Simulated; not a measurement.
## 6 guesses for BW₃ and where they end

Computed with an electronic-structure code, DFT PBE, scalar-relativistic, plane waves, PAW. Settings: cutoff 420 eV, Γ-centred meshes spaced at most about 0.3 Å⁻¹, and about 0.25 Å⁻¹ or finer for metals (2π included), Gaussian smearing. No spin polarisation in the final relaxations.

Each guess was relaxed in cell and atoms at zero pressure, within the symmetry of its start. All energies are static (0 K, no zero-point motion). Coordination counts W atoms around B (those within 1.25 times the shortest such distance or 1.15 times the sum of covalent radii; a plus sign parts nearer from farther groups).

```
guess    made from  start group  V start (Å³/atom)             end group  V end (Å³/atom)  coordination at the end  gap on mesh (eV)  E over the lowest end (meV/atom)
    1    VIr3 type        Pm-3m               14.7  Pm-3m (Cu3Au (L1_2))             14.0                     B 12                 0                               535
    2   Ta3Os type        Fm-3m               15.3   Fm-3m (BiF3 (D0_3))             14.1                    B 8+6                 0                               671
    3   Fe3Pt type       P4/mmm               15.5                     ?                ?                        ?                 ?                                 ?
    4    Co3H type     P6_3/mmc               12.7              P6_3/mmc             14.0                      B 6                 0                                 0
    5  random cell        Pm-3m               15.7          Pm-3m (ReO3)             18.0                      B 6                 0                              1251
    6    VGe3 type        Pm-3n               12.1           Pm-3n (A15)             13.9                     B 12                 0                               327
```

Guess 3 as it starts:

```
B W
1.0
     4.29587    0.00000    0.00000
     0.00000    4.29587    0.00000
     0.00000    0.00000    3.36102
B W
1 3
Direct
  0.50000 0.50000 0.50000
  0.00000 0.00000 0.50000
  0.00000 0.50000 0.00000
  0.50000 0.00000 0.00000
```

Task: Predict the end of this guess and its energy over the lowest end.

Result: It ends in B and W ordered on fcc sites, space group P4/mmm (No. 123), with a = 4.088 Å, c = 3.362 Å, 14.0 Å³/atom and no gap. It lies 0.53 eV/atom over the lowest end, above guess 6 and within the noise of guess 1. Counting W atoms around B, this end has B 8+4 and the lowest (guess 4) has B 6.

```yaml
crystal:
  lattice:
    - [4.08757, 0.00000, 0.00000]
    - [0.00000, 4.08757, 0.00000]
    - [0.00000, 0.00000, 3.36198]
  atoms:
    - { symbol: B, position: [0.50000, 0.50000, 0.50000] }
    - { symbol: W, position: [0.00000, 0.00000, 0.50000] }
    - { symbol: W, position: [0.00000, 0.50000, 0.00000] }
    - { symbol: W, position: [0.50000, 0.00000, 0.00000] }
```

Energies over the elements count from the elements' standard structures at the same level, with no fitted energy shifts.

Task: Is the lowest end bound against the elements?

Result: No: its formation energy is +0.07 eV/atom. It can't be a ground state, since the elements alone are lower.

For metals, differences of a few meV/atom aren't resolved. Spin–orbit coupling, which can matter for W, is left out. A magnetic state wasn't ruled out in cells without spin, among them P4/mmm, Pm-3m at 14.0 Å³/atom, Fm-3m, Pm-3m at 18.0 Å³/atom. Cells relaxed within their symmetry can be saddle points. A lower structure may well exist outside this small set. Some structure types and database cells were kept out of the candidates from the start, so a known form may be missing.

Time and hardware: 6 of the runs behind this (PBE cell relaxation; inputs of 4 to 8 atoms) needed 30 s to 2.3 min of wall time each (median 49 s), on one thread of Arm Neoverse V1. Launch command: `dft run input.yaml --threads 1 --pin off --max-ram 2560MiB --backend cpu --events-out ev --progress --plain --runs-dir out`. The hosts were shared with other jobs. The program was a development build.
